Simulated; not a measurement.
# Energy ranking of ScSi2O3 structures

Method: DFT PBE, scalar-relativistic, plane waves, PAW. All cells share a 420 eV cutoff and Γ-centred k meshes spaced at most about 0.3 Å⁻¹ (about 0.25 or finer for metals, 2π included). Spin is collinear in cells that carry moments; the others ran without spin or lost their moments.

Energies over the elements count from the elements' standard structures at the same level (O₂ as a molecule), with no fitted energy shifts.

Temperature and zero-point effects are left out. Only the structures computed here compete, so a lower one can exist. No dispersion correction is applied, so the spacing and binding between layers, chains or molecules are poorly described (P4mm, Pmmm), and this can change margins and order among such cells. In R-3m, P4mm, P-62m, I4/mmm, P6/mmm an odd number of electrons in the primitive cell allows no gap without spin; a larger cell or a magnetic state could open one. A magnetic state wasn't ruled out in cells without spin, among them R-3m, P4mm, P-62m, I4/mmm, P6/mmm. The magnetic state reached may not be the lowest.

Invented guesses were relaxed alike, and ends that match in structure, energy and magnetic state were merged. ΔE counts from the first row. Coordination counts O atoms around Sc and Si (those within 1.25 times the shortest such distance or 1.15 times the sum of covalent radii; the shortest distance is added where it is long for a bond; a slash parts the counts of unlike sites). The ends were matched against large subsets of the Crystallography Open Database and the Materials Project, so a missing match doesn't prove that a structure is unreported.

```tsv
#	reached from	type and space group	atoms	Å³/atom	coordination	ΔE (meV/atom)	gap on mesh (eV)	moments	in databases
1	Sm2GeRu3 type (R-3m)	R-3m (No. 166)	6	13.2	Sc 6, Si 3	0	0.00	none	no match
2	Ta2Cr3Si type (P6_3/mmc)	P6_3/mmc (No. 194)	12	12.7	Sc 6, Si 3	194	0.00	none	no match
3	Zr2As3Se type (P4mm)	P4mm (No. 99)	6	13.5	Sc 4, Si 4	282	0.00	none	no match
4	random cell	P-62m (No. 189)	6	13.4	Sc 3, Si 3	439	0.00	none	no match
5	random cell	I4/mmm (No. 139)	6	12.1	Sc 4, Si 2	1227	0.00	none	no match
6	NdB2Rh3 type (P6/mmm)	P6/mmm (No. 191)	6	11.8	Sc 12 from 3.0 Å, Si 6 from 2.1 Å	1252	0.00	none	no match
7	random cell	Pmmm (No. 47)	6	28.5	Sc 4 from 3.1 Å, Si 2/12 from 4.0 Å	2254	0.00	opposed, unequal moments (Sc -0.1, Si -0.3, O +1.7 μB)	no match
```

The lowest: Space group R-3m (No. 166), trigonal, a = 4.975 Å, c = 11.067 Å. Around Sc lie 6 O at 2.34 Å and 8 Si at 2.84–3.00 Å; Si has 3 O at 1.75 Å and 4 Sc at 2.84–3.00 Å; around O lie 2 Si at 1.75 Å and 2 Sc at 2.34 Å. Its energy over the elements is −1.83 eV/atom. It lies below the elements, which doesn't yet make it stable against other compounds or structures. An observed structure of this formula, if there is one, may be missing.

```cif
data_structure
_symmetry_space_group_name_H-M 'P 1'
_symmetry_Int_Tables_number 1
_cell_length_a 4.6755
_cell_length_b 4.6755
_cell_length_c 4.6755
_cell_angle_alpha 64.289
_cell_angle_beta 64.289
_cell_angle_gamma 64.289
_cell_volume 79.08
loop_
_atom_site_label
_atom_site_type_symbol
_atom_site_fract_x
_atom_site_fract_y
_atom_site_fract_z
_atom_site_occupancy
Sc1 Sc 0.00000 0.00000 0.00000 1
Si1 Si 0.74356 0.74356 0.74356 1
Si2 Si 0.25644 0.25644 0.25644 1
O1 O 0.00000 0.50000 0.00000 1
O2 O 0.50000 0.00000 0.00000 1
O3 O 0.00000 0.00000 0.50000 1
```

The second: Space group P6_3/mmc (No. 194), hexagonal, a = 5.113 Å, c = 6.746 Å. Sc is surrounded by 6 O at 2.29 Å and 6 Si at 3.00 Å; Si is surrounded by 3 O at 1.83 Å, 1 Si at 2.34 Å and 3 Sc at 3.00 Å; O has 2 Si at 1.83 Å and 2 Sc at 2.29 Å. Counting O atoms around Sc and Si, the first and the second both have Sc 6, Si 3. The second holds Si–Si pairs (shortest 2.34 Å); in the first the shortest Si–Si distance is 3.34 Å. Cells relaxed within their symmetry can be saddle points.

```cif
data_structure
_symmetry_space_group_name_H-M 'P 1'
_symmetry_Int_Tables_number 1
_cell_length_a 5.1129
_cell_length_b 5.1129
_cell_length_c 6.7463
_cell_angle_alpha 90.000
_cell_angle_beta 90.000
_cell_angle_gamma 120.000
_cell_volume 152.73
loop_
_atom_site_label
_atom_site_type_symbol
_atom_site_fract_x
_atom_site_fract_y
_atom_site_fract_z
_atom_site_occupancy
Sc1 Sc 0.00000 0.00000 0.00000 1
Sc2 Sc 0.00000 0.00000 0.50000 1
Si1 Si 0.66667 0.33333 0.07648 1
Si2 Si 0.33333 0.66667 0.92352 1
Si3 Si 0.33333 0.66667 0.57648 1
Si4 Si 0.66667 0.33333 0.42352 1
O1 O 0.17454 0.34909 0.75000 1
O2 O 0.65091 0.82546 0.75000 1
O3 O 0.17454 0.82546 0.75000 1
O4 O 0.82546 0.65091 0.25000 1
O5 O 0.34909 0.17454 0.25000 1
O6 O 0.82546 0.17454 0.25000 1
```

Some types were kept out of the candidates beforehand, so the set may lack a known form.
